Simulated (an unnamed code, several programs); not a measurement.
AgCl built on the CsCl prototype, relaxed with r2SCAN in the unnamed code (plane waves, PAW): the symmetry is Pm-3m (No. 221, cubic); conventional cell a = 3.396 Å, 19.58 Å³ an atom. Around Ag lie 8 Cl at 2.94 Å; around Cl lie 8 Ag at 2.94 Å. The cell was then scaled with its shape and fractional coordinates held. Spin-unpolarised throughout. Whether this structure exists isn't addressed.

```
V (Å³/atom)  E (meV/atom)
     18.401         14.02
     18.988          3.23
     19.576          0.00
     20.750         11.24
```

(1) Pass a cubic E = c₀ + c₁u + c₂u² + c₃u³, with u = V − 19.429 Å³, through these points.

(2) Where is the minimum, and what bulk modulus follows?

(3) Predict the energy and the pressure at the withheld volume, 20.163 Å³.

Results:

(1) c₀ = 0.17, c₁ = -2.513, c₂ = 9.608, c₃ = -1.0292 (meV and Å³).

(2) dE/du = 0 at u = +0.134, so V₀ = 19.56 Å³. B = V₀ d²E/dV² = 19.56 × (2c₂ + 6c₃u) = 19.56 × 18.391 = 360 meV/Å³, and 1 meV/Å³ is 0.16022 GPa: 58 GPa. A third-order Birch-Murnaghan fit to all five points gives 19.57 Å³ and 57 GPa.

(3) With u = +0.734: E ≈ 3.09 meV and P = −dE/dV ≈ -1.59 GPa. The run gives 3.03 meV and, from its stress, -1.58 GPa.

Run times: 5 of the runs behind this (r2SCAN single point; inputs of 2 atoms) took 0.97 to 1 s of wall time each (median 0.99 s), on 2 threads of Intel Xeon Platinum 8488C (Sapphire Rapids). The hosts were shared, so the times are rough. The unnamed code was a development build.
